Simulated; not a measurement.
One element of this relaxed crystal is hidden as X:

```
cell (Å)
  3.080 0.000 0.000
  0.000 3.080 0.000
  0.000 0.000 3.797
  X 0.0000 0.0000 0.0000
  Pd 0.5000 0.5000 0.5000
```

All-electron LAPW under PBE, scalar-relativistic and without spin polarisation, finds it within 0.08 GPa of zero pressure, with a formation energy of -0.18 eV/atom from the elements, no gap. The structure needn't be the ground state.

Q: Which element is X?

A: Hg, which makes the crystal HgPd. Neighbours weren't tried against these numbers.

Cost: of two timed runs behind this (inputs of 2 atoms), the shorter took 2.1 s of wall time and the longer 26 s, on 2 threads of AMD EPYC 9R45 (Zen 5). The hosts were shared, so the times are rough. The program was a development build.
